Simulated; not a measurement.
The calculation used DFT PBE, scalar-relativistic, plane waves, PAW. Settings: cutoff 420 eV, Γ-centred meshes spaced at most about 0.3 Å⁻¹ (2π included), Gaussian smearing. No spin polarisation.

Temperature and zero-point effects are left out.

Two relaxed structures of HfMg₂O₄:

A. Space group Cmcm (No. 63), orthorhombic, a = 2.964 Å, b = 9.926 Å, c = 9.916 Å. Mg has 4 O at 2.04–2.08 Å, 2 O at 2.20 Å, 3 Mg at 2.82–2.96 Å, 1 Hf at 3.12 Å, 2 Mg at 3.15 Å and 4 Hf at 3.39–3.46 Å; around Hf lie 6 O at 2.09–2.19 Å, 2 O at 2.75 Å, 2 Hf at 2.96 Å, 2 Mg at 3.12 Å and 8 Mg at 3.39–3.46 Å; O on a site of symmetry m2m is surrounded by 2 Mg at 2.07 Å and 2 Hf at 2.09 Å; O on a site of symmetry m has 3 Mg at 2.08–2.20 Å and 2 Hf at 2.19 Å; O on a site of symmetry 2/m has 4 Mg at 2.04 Å.

B. Space group Fd-3m (No. 227), cubic, a = 8.689 Å. Around Mg lie 6 O at 2.12 Å; Hf has 4 O at 1.98 Å; O has 1 Hf at 1.98 Å and 3 Mg at 2.12 Å.

Question: Which is lower in energy, and by how much?

Answer: B is lower, by 34 meV/atom. A has space group Cmcm (No. 63), 10.4 Å³/atom and a gap of 2.68 eV on its mesh; B has the spinel type, space group Fd-3m (No. 227), 11.7 Å³/atom and a gap of 4.37 eV. Counting O atoms around Hf and Mg (those within 1.25 times the shortest such distance or 1.15 times the sum of covalent radii; a plus sign parts nearer from farther groups), A has Hf 6+2, Mg 6 and B has Hf 4, Mg 6. The lower one is the more open, so pressure narrows the difference. Both come from invented guesses. The lowest form computed isn't among them: it has space group Imma (No. 74), 12.0 Å³/atom and lies 11 meV/atom below the best shown.

These runs have no spin–orbit coupling, which can matter for Hf. Kohn–Sham gaps at this level usually fall short of measured ones. Cells relaxed within their symmetry can be saddle points. Some structure types and database cells were kept out of the candidates from the start, so a known form may be missing.
